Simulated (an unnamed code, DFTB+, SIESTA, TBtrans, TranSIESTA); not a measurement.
# C chain with one S atom in line: electron transport, part 5 of 6

Which level of theory is enough for the transmission of C chain with one S atom in line? The current runs along the third cell vector; the first and last atoms are layers of the leads.

SIESTA 5.4.2, TranSIESTA 5.4.2, TBtrans 5.4.2, the unnamed code and DFTB+ 25.1 with libNEGF; PBE, numerical atomic orbitals (DZP), PseudoDojo norm-conserving files converted to PSML; other levels are named step by step (the session's first sound run).

So far, transmission at the Fermi level: step 4 (T(E) at 0 V, case PBE, DZP) 1.79; step 7 (bias 0.3 V) 1.80; step 9 (bias 0.6 V) 1.79; step 11 (bias 0.9 V) 1.79; step 14 (case basis SZP) 1.81. Also open channels of the lead: step 4 2.00; step 14 2.00.

## 16. T(E) at 0 V, case DFTB, mio

Level of this step: DFTB with the mio-1-1 Slater-Koster set, self-consistent charges, non-equilibrium Green functions with a Poisson solver (DFTB+).

Changed here: DFTB, mio. A cheaper Hamiltonian on the same geometry shows what the approximation costs. The hoppings are cut so that a layer touches its neighbours alone. The energy range is centred on the contact run's Fermi level.

dftb_in.hsd reads:

```
Geometry = GenFormat {
  <<< "geo.gen"
}
Transport {
  Device {
    AtomRange = 1 17
    FirstLayerAtoms = 1 7 12
  }
  Contact {
    Id = "source"
    AtomRange = 18 29
    Potential [eV] = 0
    Temperature [K] = 300
  }
  Contact {
    Id = "drain"
    AtomRange = 30 41
    Potential [eV] = 0
    Temperature [K] = 300
  }
  Task = UploadContacts {}
}
Hamiltonian = DFTB {
  SCC = Yes
  SccTolerance = 1e-05
  MaxSccIterations = 250
  Mixer = Broyden {
    MixingParameter = 0.05
  }
  SlaterKosterFiles = Type2FileNames {
    Prefix = "skf/"
    Separator = "-"
    Suffix = ".skf"
  }
  MaxAngularMomentum {
    C = "p"
    S = "d"
  }
  TruncateSKRange = {
    SKMaxDistance [Angstrom] = 5.76
    HardCutoff = Yes
  }
  Filling = Fermi {
    Temperature [K] = 300
  }
  Electrostatics = Poisson {
    PoissonBox [Angstrom] = 14.00 14.00 22.47
    MinimalGrid [Angstrom] = 0.5 0.5 0.5
    PoissonAccuracy = 1e-6
    SavePotential = Yes
  }
  Solver = GreensFunction {
    Delta = 1e-05
    ContourPoints = 20 20
    LowestEnergy [eV] = -40.0
    RealAxisStep [eV] = 0.02
    EnclosedPoles = 3
  }
}
Analysis {
  TunnelingAndDos {
    EnergyRange [eV] = -6.9659 -2.9659
    EnergyStep [eV] = 0.025
    Delta = 1e-05
    Region {
      Atoms = 7:11
      Label = "channel"
    }
  }
}
ParserOptions {
  ParserVersion = 14
}
```

geo.gen reads:

```
41 C
  C S
   1 1     4.500000     4.500000     0.640000
   2 1     4.500000     4.500000     1.920000
   3 1     4.500000     4.500000     3.200000
   4 1     4.500000     4.500000     4.480000
   5 1     4.500000     4.500000     5.760000
   6 1     4.500000     4.500000     7.040000
   7 1     4.500000     4.500000     8.320000
   8 1     4.500000     4.500000     9.600000
   9 2     4.500000     4.500000    11.237300
  10 1     4.500000     4.500000    12.874600
  11 1     4.500000     4.500000    14.154600
  12 1     4.500000     4.500000    15.434600
  13 1     4.500000     4.500000    16.714600
  14 1     4.500000     4.500000    17.994600
  15 1     4.500000     4.500000    19.274600
  16 1     4.500000     4.500000    20.554600
  17 1     4.500000     4.500000    21.834600
  18 1     4.500000     4.500000    -7.040000
  19 1     4.500000     4.500000    -5.760000
  20 1     4.500000     4.500000    -4.480000
  21 1     4.500000     4.500000    -3.200000
  22 1     4.500000     4.500000    -1.920000
  23 1     4.500000     4.500000    -0.640000
  24 1     4.500000     4.500000   -14.720000
  25 1     4.500000     4.500000   -13.440000
  26 1     4.500000     4.500000   -12.160000
  27 1     4.500000     4.500000   -10.880000
  28 1     4.500000     4.500000    -9.600000
  29 1     4.500000     4.500000    -8.320000
  30 1     4.500000     4.500000    23.114600
  31 1     4.500000     4.500000    24.394600
  32 1     4.500000     4.500000    25.674600
  33 1     4.500000     4.500000    26.954600
  34 1     4.500000     4.500000    28.234600
  35 1     4.500000     4.500000    29.514600
  36 1     4.500000     4.500000    30.794600
  37 1     4.500000     4.500000    32.074600
  38 1     4.500000     4.500000    33.354600
  39 1     4.500000     4.500000    34.634600
  40 1     4.500000     4.500000    35.914600
  41 1     4.500000     4.500000    37.194600
```

Run with:

```bash
$ OMP_NUM_THREADS=1 dftb+ > mio11.v0.out
```

The log of the run:

```text
|  DFTB+ development version (commit: a23bfb2)
[...]
WARNING!
-> Missing Fermi level - required to be set in solver block or read from a contact shift file
[...]
WARNING!
-> Missing Fermi level - required to be set in solver block or read from a contact shift file
[...]
WARNING!
-> Artificially truncating the SK table, this is normally a bad idea!
[...]
(negf_init) CONTACT INFO #1 "source"
[...]
Potential (with built-in):          0.0000000000 H            0.0000 eV
[...]
iSCC Total electronic   Diff electronic      SCC error
   19   -0.31313904E+02   -0.11893194E-02    0.49280281E-03
[...]
Number of cycles executed =  3/ 60
[...]
iSCC Total electronic   Diff electronic      SCC error
[...]
20   -0.31313970E+02   -0.19876575E-03    0.26982065E-03
[...]
Number of cycles executed =  3/ 60
[...]
iSCC Total electronic   Diff electronic      SCC error
[...]
21   -0.31314049E+02   -0.66706636E-04    0.73247884E-05
[...]
Total Energy:                      -29.3739599444 H         -799.3061 eV
[...]
CALCULATION OF COHERENT TRANSMISSION: 161 points  parallelized on 1 processes
  contacts:   1  2 current:    0.00000E+00 A
```

One spin. The transmission by energy, zero at the Fermi level:

energy (eV), transmission and a bar from the least value:
```
   -2.000       2.00 ##############################
   -1.800       2.00 #############################
   -1.600       1.99 ############################
   -1.400       1.98 ###########################
   -1.200       1.98 #########################
   -1.000       1.97 ########################
   -0.800       1.96 ######################
   -0.600       1.96 #####################
   -0.400       1.95 ###################
   -0.200       1.94 #################
    0.000       1.94 ################
    0.200       1.93 ##############
    0.400       1.92 #############
    0.600       1.91 ###########
    0.800       1.91 ##########
    1.000       1.90 ########
    1.200       1.89 ######
    1.400       1.89 #####
    1.600       1.88 ###
    1.800       1.87 ##
    2.000       1.87
```

The conductance is 1.94 G0, 8.2 % over that of the case PBE, DZP.

## 17. Transmission and current under bias, case DFTB, mio, bias 0.3 V

Edit dftb_in.hsd of step 16 so:

```diff
@@ -11,3 +11,3 @@
     AtomRange = 18 29
-    Potential [eV] = 0
+    Potential [eV] = -0.15
     Temperature [K] = 300
@@ -17,3 +17,3 @@
     AtomRange = 30 41
-    Potential [eV] = 0
+    Potential [eV] = 0.15
     Temperature [K] = 300
@@ -58,2 +58,3 @@
   }
+  ReadInitialCharges = Yes
 }
```

geo.gen is that of step 16.

Run with:

```bash
$ OMP_NUM_THREADS=1 dftb+ > mio11.v0.3.out
```

The log of the run:

```text
|  DFTB+ development version (commit: a23bfb2)
[...]
WARNING!
-> Missing Fermi level - required to be set in solver block or read from a contact shift file
[...]
WARNING!
-> Missing Fermi level - required to be set in solver block or read from a contact shift file
[...]
WARNING!
-> Artificially truncating the SK table, this is normally a bad idea!
[...]
(negf_init) CONTACT INFO #1 "source"
[...]
Potential (with built-in):         -0.0055123987 H           -0.1500 eV
[...]
iSCC Total electronic   Diff electronic      SCC error
   19   -0.31313402E+02    0.64958830E-05    0.27561885E-04
[...]
Number of cycles executed =  2/ 60
[...]
iSCC Total electronic   Diff electronic      SCC error
[...]
20   -0.31313399E+02    0.18978821E-04    0.18701127E-04
[...]
Number of cycles executed =  2/ 60
[...]
iSCC Total electronic   Diff electronic      SCC error
[...]
21   -0.31313396E+02    0.26163380E-05    0.94894651E-05
[...]
Total Energy:                      -29.3733073564 H         -799.2884 eV
[...]
CALCULATION OF COHERENT TRANSMISSION: 161 points  parallelized on 1 processes
  contacts:   1  2 current:   -4.51303E-05 A
```

One spin; bias 0.3 V. Table of transmission by energy, zero at the mean Fermi level:

```csv
energy (eV),transmission
-2.000,2.00
-1.800,2.00
-1.600,1.99
-1.400,1.99
-1.200,1.98
-1.000,1.98
-0.800,1.97
-0.600,1.96
-0.400,1.96
-0.200,1.95
0.000,1.94
0.200,1.93
0.400,1.93
0.600,1.92
0.800,1.91
1.000,1.91
1.200,1.90
1.400,1.89
1.600,1.89
1.800,1.88
2.000,1.87
```

The current is 45.1 μA for both spins, so I/V is 1.94 G0. In DFTB+ a contact's Potential is electrostatic, so its electron level is E_F less that, and the printed current has the other sign. By hand: Landauer's sum over the window from -0.15 to 0.15 eV: T at five even points is 1.95, 1.94, 1.94, 1.94, 1.94, Simpson's rule gives a mean of 1.94, and I ≈ 77.48 µS × 1.94 × 0.3 V = 45.1 μA, with sharp Fermi edges.

## 18. Transmission and current under bias, case DFTB, mio, bias 0.6 V

Edit dftb_in.hsd of step 17 so:

```diff
@@ -11,3 +11,3 @@
     AtomRange = 18 29
-    Potential [eV] = -0.15
+    Potential [eV] = -0.3
     Temperature [K] = 300
@@ -17,3 +17,3 @@
     AtomRange = 30 41
-    Potential [eV] = 0.15
+    Potential [eV] = 0.3
     Temperature [K] = 300
```

geo.gen is that of step 17.

Run with:

```bash
$ OMP_NUM_THREADS=1 dftb+ > mio11.v0.6.out
```

The log of the run:

```text
|  DFTB+ development version (commit: a23bfb2)
[...]
WARNING!
-> Missing Fermi level - required to be set in solver block or read from a contact shift file
[...]
WARNING!
-> Missing Fermi level - required to be set in solver block or read from a contact shift file
[...]
WARNING!
-> Artificially truncating the SK table, this is normally a bad idea!
[...]
(negf_init) CONTACT INFO #1 "source"
[...]
Potential (with built-in):         -0.0110247974 H           -0.3000 eV
[...]
iSCC Total electronic   Diff electronic      SCC error
   17   -0.31308951E+02    0.86972889E-03    0.34955450E-03
[...]
Number of cycles executed =  3/ 60
[...]
iSCC Total electronic   Diff electronic      SCC error
   18   -0.31308916E+02   -0.21337368E-03    0.22752859E-03
[...]
Number of cycles executed =  3/ 60
[...]
iSCC Total electronic   Diff electronic      SCC error
[...]
19   -0.31308844E+02    0.35053637E-04    0.74922467E-05
[...]
Total Energy:                      -29.3687548405 H         -799.1645 eV
[...]
CALCULATION OF COHERENT TRANSMISSION: 161 points  parallelized on 1 processes
  contacts:   1  2 current:   -9.05140E-05 A
```

One spin; bias 0.6 V. The transmission by energy, zero at the mean Fermi level:

energy (eV), transmission and a bar from the least value:
```
   -2.000       2.00 ##############################
   -1.900       2.00 ##############################
   -1.800       2.00 ##############################
   -1.700       2.00 ##############################
   -1.600       2.00 #############################
   -1.500       2.00 #############################
   -1.400       1.99 #############################
   -1.300       1.99 ############################
   -1.200       1.99 ###########################
   -1.100       1.99 ###########################
   -1.000       1.98 ##########################
   -0.900       1.98 #########################
   -0.800       1.98 ########################
   -0.700       1.97 ########################
   -0.600       1.97 #######################
   -0.500       1.97 ######################
   -0.400       1.96 #####################
   -0.300       1.96 ####################
   -0.200       1.95 ###################
   -0.100       1.95 ##################
    0.000       1.95 #################
    0.100       1.94 ################
    0.200       1.94 ###############
    0.300       1.94 ##############
    0.400       1.93 #############
    0.500       1.93 #############
    0.600       1.93 ############
    0.700       1.92 ###########
    0.800       1.92 ##########
    0.900       1.92 #########
    1.000       1.91 #########
    1.100       1.91 ########
    1.200       1.91 #######
    1.300       1.90 ######
    1.400       1.90 #####
    1.500       1.90 ####
    1.600       1.89 ####
    1.700       1.89 ###
    1.800       1.89 ##
    1.900       1.88 #
    2.000       1.88
```

The current is 90.5 μA for both spins, so I/V is 1.95 G0.

## 19. Transmission and current under bias, case DFTB, mio, bias 0.9 V

Edit dftb_in.hsd of step 18 so:

```diff
@@ -11,3 +11,3 @@
     AtomRange = 18 29
-    Potential [eV] = -0.3
+    Potential [eV] = -0.45
     Temperature [K] = 300
@@ -17,3 +17,3 @@
     AtomRange = 30 41
-    Potential [eV] = 0.3
+    Potential [eV] = 0.45
     Temperature [K] = 300
```

geo.gen is that of step 18.

Run with:

```bash
$ OMP_NUM_THREADS=1 dftb+ > mio11.v0.9.out
```

The log of the run:

```text
|  DFTB+ development version (commit: a23bfb2)
[...]
WARNING!
-> Missing Fermi level - required to be set in solver block or read from a contact shift file
[...]
WARNING!
-> Missing Fermi level - required to be set in solver block or read from a contact shift file
[...]
WARNING!
-> Artificially truncating the SK table, this is normally a bad idea!
[...]
(negf_init) CONTACT INFO #1 "source"
[...]
Potential (with built-in):         -0.0165371960 H           -0.4500 eV
[...]
iSCC Total electronic   Diff electronic      SCC error
   21   -0.31300163E+02    0.89527579E-04    0.78279657E-04
[...]
Number of cycles executed =  2/ 60
[...]
iSCC Total electronic   Diff electronic      SCC error
   22   -0.31300190E+02    0.14434692E-04    0.14260278E-04
[...]
Number of cycles executed =  2/ 60
[...]
iSCC Total electronic   Diff electronic      SCC error
[...]
23   -0.31300187E+02   -0.27878195E-04    0.18753169E-05
[...]
Total Energy:                      -29.3600976957 H         -798.9289 eV
[...]
CALCULATION OF COHERENT TRANSMISSION: 161 points  parallelized on 1 processes
  contacts:   1  2 current:   -1.36133E-04 A
```

One spin; bias 0.9 V. Table of transmission by energy, zero at the mean Fermi level:

```csv
energy (eV),transmission
-2.000,2.00
-1.800,2.00
-1.600,2.00
-1.400,2.00
-1.200,1.99
-1.000,1.99
-0.800,1.98
-0.600,1.98
-0.400,1.97
-0.200,1.96
0.000,1.95
0.200,1.94
0.400,1.94
0.600,1.93
0.800,1.93
1.000,1.92
1.200,1.91
1.400,1.91
1.600,1.90
1.800,1.89
2.000,1.88
```

The current is 136 μA for both spins, so I/V is 1.95 G0.

## 20. Current against voltage, case DFTB, mio

Self-consistent under bias. Table of current through one cell, both spins by bias:

```csv
bias (V),"current through one cell, both spins (μA)"
0.000,0
0.300,45.1
0.600,90.5
0.900,136
```

## 21. The junction as a periodic cell, case GFN1-xTB

This step: GFN1-xTB Hamiltonian of the periodic cell between leads' self-energies (DFTB+ 25.1).

Changed here: GFN1-xTB. A cheaper Hamiltonian on the same geometry shows what the approximation costs. The periodic cell gives self-consistent charges, from which the Hamiltonian is then written out; one principal layer of the lead was run in the same way.

dftb_in.hsd reads:

```
Geometry = GenFormat {
  <<< "geo.gen"
}
Hamiltonian = xTB {
  Method = "GFN1-xTB"
  SccTolerance = 1e-06
  MaxSccIterations = 300
  Mixer = Broyden {
    MixingParameter = 0.1
  }
  Filling = Fermi {
    Temperature [K] = 300
  }
  KPointsAndWeights = SupercellFolding {
    1 0 0
    0 1 0
    0 0 2
    0.0 0.0 0.0
  }
}
Options {
  WriteChargesAsText = Yes
}
Analysis {
  MullikenAnalysis = Yes
  PrintForces = Yes
}
ParserOptions {
  ParserVersion = 14
}
```

geo.gen reads:

```
17 S
  C S
   1 1     4.500000     4.500000     0.640000
   2 1     4.500000     4.500000     1.920000
   3 1     4.500000     4.500000     3.200000
   4 1     4.500000     4.500000     4.480000
   5 1     4.500000     4.500000     5.760000
   6 1     4.500000     4.500000     7.040000
   7 1     4.500000     4.500000     8.320000
   8 1     4.500000     4.500000     9.600000
   9 2     4.500000     4.500000    11.237300
  10 1     4.500000     4.500000    12.874600
  11 1     4.500000     4.500000    14.154600
  12 1     4.500000     4.500000    15.434600
  13 1     4.500000     4.500000    16.714600
  14 1     4.500000     4.500000    17.994600
  15 1     4.500000     4.500000    19.274600
  16 1     4.500000     4.500000    20.554600
  17 1     4.500000     4.500000    21.834600
  0.0 0.0 0.0
  9.000000 0.000000 0.000000
  0.000000 9.000000 0.000000
  0.000000 0.000000 22.474600
```

Run with:

```bash
$ OMP_NUM_THREADS=1 dftb+ > dftb.out
```

The log of the run:

```text
|  DFTB+ development version (commit: a23bfb2)
[...]
WARNING!
-> Dipole printed for extended system : value printed is not well defined
[...]
Mode:                        Static calculation
Self consistent charges:     Yes
SCC-tolerance:                 0.100000E-05
Max. scc iterations:                    300
[...]
Electronic solver:           Relatively robust
Mixer:                       Broyden mixer
[...]
-> parametrization:          GFN1-xTB
-> repulsion:                Yes
-> dispersion:               Yes
-> halogen bonding:          Yes
-> electrostatics:           Yes
   -> isotropic:             Yes
   -> anisotropic:           No
   -> third-order:           Yes
[...]
Included shells:             C:  s, p
                             S:  s, p, d
[...]
***  Geometry step: 0
 iSCC Total electronic   Diff electronic      SCC error
    1   -0.37886296E+02    0.00000000E+00    0.10577741E+01
    2   -0.37953546E+02   -0.37886296E+02    0.92227852E+00
    3   -0.37828992E+02   -0.67249640E-01    0.64787502E+00
    4   -0.37841475E+02    0.12455388E+00    0.40866683E+00
    5   -0.37710402E+02   -0.12483479E-01    0.34989478E+00
    6   -0.37956680E+02    0.13107338E+00    0.55278199E-01
    7   -0.37958698E+02   -0.24627815E+00    0.49325952E-01
    8   -0.37960269E+02   -0.20180333E-02    0.44489428E-01
    9   -0.37961148E+02   -0.15704894E-02    0.36422233E-01
   10   -0.37960770E+02   -0.87980139E-03    0.39935705E-01
   11   -0.37962314E+02    0.37824485E-03    0.18045574E-01
   12   -0.37962558E+02   -0.15436052E-02    0.11529705E-01
   13   -0.37962699E+02   -0.24410398E-03    0.11187217E-02
   14   -0.37962699E+02   -0.14157986E-03    0.14442795E-02
   15   -0.37962700E+02    0.22944810E-06    0.88245589E-03
   16   -0.37962700E+02   -0.61453098E-06    0.76725896E-03
   17   -0.37962699E+02    0.11405591E-06    0.38851273E-03
   18   -0.37962698E+02    0.51375604E-06    0.47728326E-04
   19   -0.37962698E+02    0.83154688E-06    0.10073983E-04
[...]
20   -0.37962698E+02    0.16894816E-06    0.32941952E-04
[...]
21   -0.37962698E+02    0.70911632E-07    0.18822840E-06
Total Energy:                      -36.9432877505 H        -1005.2780 eV
Extrapolated to 0K:                -36.9433453270 H        -1005.2796 eV
Total Mermin free energy:          -36.9434029034 H        -1005.2811 eV
```

Numbers from this step:

```yaml
fermi_energy: -9.892 eV
```

[end of part 5 of 6]

[Logs are printed without paths, hosts, clocks, repeated set-up lines and the standing remarks that a program may print on its own settings, such as how far it seeks lower states.]

[Hosts, paths, dates, database ids (printed as entryN), source tags and the programs' standing remarks are cut or masked in the printed files.]

[The hand estimate by Mott's formula is printed only where it lies within 25 % of the full integral.]
